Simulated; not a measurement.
Theory: DFT PBE, scalar-relativistic, plane waves, PAW. All cells share a 420 eV cutoff and Γ-centred k meshes spaced at most about 0.3 Å⁻¹ (about 0.25 or finer for metals, 2π included). No spin polarisation.

Temperature and zero-point effects are left out.

Two relaxed structures of Zr2Cl:

A.

```yaml
crystal:
  lattice:
    - [3.14927, 0.00000, 0.00000]
    - [0.00000, 6.04718, 0.00000]
    - [0.00000, 0.00000, 10.59695]
  atoms:
    - { symbol: Zr, position: [0.25000, 0.24709, 0.11940] }
    - { symbol: Zr, position: [0.25000, 0.75291, 0.11940] }
    - { symbol: Zr, position: [0.75000, 0.24709, 0.88060] }
    - { symbol: Zr, position: [0.75000, 0.75291, 0.88060] }
    - { symbol: Cl, position: [0.25000, 0.50000, 0.30989] }
    - { symbol: Cl, position: [0.75000, 0.50000, 0.69011] }
```

B.

```yaml
crystal:
  lattice:
    - [1.65384, 0.95485, 6.52754]
    - [-1.65384, 0.95485, 6.52754]
    - [0.00000, -1.90970, 6.52754]
  atoms:
    - { symbol: Zr, position: [0.22978, 0.22978, 0.22978] }
    - { symbol: Zr, position: [0.43816, 0.43816, 0.43816] }
    - { symbol: Cl, position: [0.99877, 0.99877, 0.99877] }
```

**Question.** Which is lower in energy, and by how much?

**Answer.** B is lower, by 0.40 eV/atom. A has space group Pmma (No. 51), 33.6 Å³/atom and no gap on its mesh; B has the anti-3R molybdenite type, space group R3m (No. 160), 20.6 Å³/atom and no gap. Counting Cl atoms around Zr (those within 1.25 times the shortest such distance or 1.15 times the sum of covalent radii), A has Zr 1 and B has Zr 3. In A, Zr has 1 Cl at 2.53 Å and 6 Zr at 2.98–3.15 Å; Cl has 2 Zr at 2.53 Å and 2 Cl at 3.15 Å. In B, Zr on its first site has 3 Cl at 2.77 Å, 3 Zr at 3.10 Å and 6 Zr at 3.31 Å; Zr on its second site has 3 Cl at 2.82 Å, 3 Zr at 3.10 Å and 6 Zr at 3.31 Å; around Cl lie 6 Zr at 2.77–2.82 Å and 6 Cl at 3.31 Å. Both come from invented guesses. The lowest form computed isn't among them: it has the anti-2H molybdenite type, space group P6_3/mmc (No. 194), 20.4 Å³/atom and lies 32 meV/atom below the best shown.

No dispersion correction is applied, so the spacing and binding between layers, chains or molecules are poorly described (Pmma), and this can change margins and order among such cells. In R3m an odd number of electrons in the primitive cell allows no gap without spin; a larger cell or a magnetic state could open one. A magnetic state wasn't ruled out in cells without spin, among them R3m. Cells relaxed within their symmetry can be saddle points. Some structure types and database cells were kept out of the candidates from the start, so a known form may be missing.
